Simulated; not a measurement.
Theory: DFT PBE, scalar-relativistic, plane waves, PAW. All cells share a 420 eV cutoff and Γ-centred k meshes spaced at most about 0.3 Å⁻¹ (about 0.25 or finer for metals, 2π included). No spin polarisation.

Each guess is relaxed in cell and atoms at zero pressure, on a coarse mesh first where it starts far from rest and then on a converged one. The steps can't lower the symmetry of the start, but it can rise. Energies are static (0 K, no zero-point motion).

Two unrelaxed guesses for Cs3TlS2:

A.

```
Cs Tl S
1.0
     6.34567    0.00000    0.00000
    -3.17283    5.49551    0.00000
     0.00000    0.00000    6.49522
Cs Tl S
3 1 2
Cartesian
  0.0000 3.6637 0.0000
  3.1729 1.8318 0.0000
  0.0000 0.0000 3.2476
  0.0000 0.0000 0.0000
  0.0000 3.6637 3.2476
  3.1729 1.8318 3.2476
```

B.

```
Cs Tl S
1.0
    -2.49559    3.55174    7.51790
     2.49559   -3.55174    7.51790
     2.49559    3.55174   -7.51790
Cs Tl S
3 1 2
Direct
  0.34521 0.34521 0.00000
  0.00000 0.00000 0.00000
  0.65479 0.65479 0.00000
  0.50000 0.00000 0.50000
  0.16915 0.66915 0.50000
  0.83085 0.33085 0.50000
```

**Question.** Which guess leads to the lower structure, and by how much?

**Answer.** B ends lower, by 0.48 eV/atom. A: P6/mmm at 37.8 Å³/atom → P6/mmm at 46.6 Å³/atom; B: Immm at 44.4 Å³/atom → Immm at 47.6 Å³/atom. Counting S atoms around Cs and Tl (those within 1.25 times the shortest such distance or 1.15 times the sum of covalent radii, 1.27 where that leaves under three; the shortest distance is added where it exceeds 1.18 times the sum of covalent radii; a slash parts the counts of unlike sites), the end of A has Cs 2/6, Tl 12 from 5.2 Å and the end of B has Cs 4, Tl 8 from 4.8 Å. End of A. Conventional cell: a = 6.857 Å, c = 6.871 Å. Around Cs on a site of symmetry -6m2 lie 2 S at 3.44 Å, 3 Tl at 3.96 Å, 3 Cs at 3.96 Å, 6 Cs at 5.24 Å and 6 S at 5.24 Å; around Tl lie 2 Cs at 3.44 Å and 6 Cs at 3.96 Å; S has 2 Cs at 3.44 Å, 3 Cs at 3.96 Å and 3 S at 3.96 Å; 1 more site not described. End of B. Conventional cell: a = 4.908 Å, b = 6.854 Å, c = 16.983 Å. Around Cs on a site of symmetry mm2 lie 2 S at 3.39 Å, 2 S at 3.69 Å, 4 Cs at 4.32 Å, 2 Tl at 4.49 Å and 3 Cs at 4.73–4.91 Å; Tl has 2 Cs at 3.43 Å; around S lie 4 Cs at 3.39–3.43 Å and 2 Cs at 3.69 Å; 1 more site not described.

Ends held by symmetry can be saddle points. Spin–orbit coupling, which can matter for Tl, is left out.
